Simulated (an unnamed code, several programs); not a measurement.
MgO built on the zincblende prototype, relaxed with r2SCAN in the unnamed code (plane waves, PAW): space group F-43m (No. 216), cubic; a = 4.564 Å in the conventional setting, 11.88 Å³ an atom. Mg has 4 O at 1.98 Å; O has 4 Mg at 1.98 Å. The cell was then scaled with its shape and fractional coordinates held. No spin polarisation and no zero-point or thermal motion; the cell was built from a prototype and may be hypothetical.

```tsv
V (Å³/atom)	E (meV/atom)
11.171	18.70
11.527	4.46
11.884	0.00
12.597	15.15
```

Problem. Pass a cubic E = c₀ + c₁u + c₂u² + c₃u³, with u = V − 11.795 Å³, through these points.

Solution. c₀ = 0.27, c₁ = -6.021, c₂ = 34.612, c₃ = -4.9407 (meV and Å³).

Problem. Where is the minimum, and what bulk modulus follows?

Solution. dE/du = 0 at u = +0.089, so V₀ = 11.88 Å³. B = V₀ d²E/dV² = 11.88 × (2c₂ + 6c₃u) = 11.88 × 66.595 = 791 meV/Å³, and 1 meV/Å³ is 0.16022 GPa: 127 GPa. A third-order Birch-Murnaghan fit to all five points gives 11.89 Å³ and 126 GPa.

Problem. Predict the energy and the pressure at the withheld volume, 12.240 Å³.

Solution. With u = +0.445: E ≈ 4.01 meV and P = −dE/dV ≈ -3.50 GPa. The run gives 3.95 meV and, from its stress, -3.48 GPa.

Run times: 5 of the runs behind this (r2SCAN single point; inputs of 2 atoms) took 0.94 to 0.95 s of wall time each (median 0.95 s), on 2 threads of Arm Neoverse V2. Launch command: `dft run input.yaml --threads 2 --pin off --max-ram 2764MiB --backend cpu --events-out ev --progress --plain --runs-dir out`. The hosts were shared with other jobs. The unnamed code was a development build.
